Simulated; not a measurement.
Understanding antiNiAs-structured YSb from first principles

Method: PBE, scalar-relativistic; no spin polarisation; PAW, 420 eV, 8×8×6 k-mesh, Gaussian smearing of 0.05 eV; PAW files: the program's generated set soft_2.

This is a trial structure; measured cells of the compound in the Crystallography Open Database are in space group Fm-3m (rock salt).

The relaxed structure (symmetry read at 0.01 Å). It takes space group P6_3/mmc (No. 194, hexagonal). The conventional cell has a = 4.433 Å, b = 4.433 Å, c = 6.999 Å, α = 90.00°, β = 90.00°, γ = 120.00°. Y (site symmetry -6m2) is surrounded by 6 Sb at 3.10 Å. Sb (site symmetry -3m) is surrounded by 6 Y at 3.10 Å and 2 Sb at 3.50 Å. (Neighbours are counted to 15 % beyond the shortest distance.)

Should it be a metal or an insulator?

Formal charges Y³⁺, Sb³⁻ balance and leave closed shells on every ion, yet the run finds no gap: the anions' valence bands overlap the cations' empty bands by 0.5 eV on the mesh. A better functional would shrink the overlap, but with one this large it would likely leave a semimetal or metal.

How ionic is it?

Bader charges against formal ones: Y +1.55 (+3), Sb −1.55 (−3). The cations give up 52 % of the formal charge; Bader charges stay under formal ones because the anions' density reaches into the cations' basins, the more so the higher the formal charge and the softer the anion.

How stiff is it, in energy terms?

B0·V0 = 53.0 GPa × 29.74 Å³ = 9.85 eV/atom sets the scale: near the minimum ΔE ≈ ½ B0 V0 x², with x = V/V0 − 1, and a pressure of 0.5 GPa squeezes the volume by about 1 %. At the ends of the curve: x = −5.4 % predicts 14.3 meV/atom and the run gives 15.6; x = +10.1 % predicts 50.5 meV/atom and the run gives 44.3. Compression costs more and expansion less than the parabola says, since the crystal stiffens as it shrinks; B0′ measures that.

All results together:

* Volume: 29.77 Å³/atom
* Band gap: zero (metallic)
* Density of states at the Fermi level: about 0.2 states/(eV·atom)
* Bader charges: Y 1.55; Sb -1.55 e
* Formation energy from the elements (0 K, uncorrected): -1.02 eV/atom
* Bulk modulus (Birch–Murnaghan): 53 GPa

No spin–orbit coupling, a notable omission for heavy elements.

Wall-clock times with 4 atoms in the input, where recorded: PBE fixed-volume relaxation (7 runs), 9.2 to 35 s each; PBE single point, 34 s. They ran on 2 threads of Arm Neoverse V2. Launch command: `dft run input.yaml --threads 2 --pin off --max-ram 2662MiB --backend cpu --events-out ev --progress --plain --runs-dir out`. This isn't a like-for-like benchmark. The hosts were shared, so the times are rough. The program was a development build.
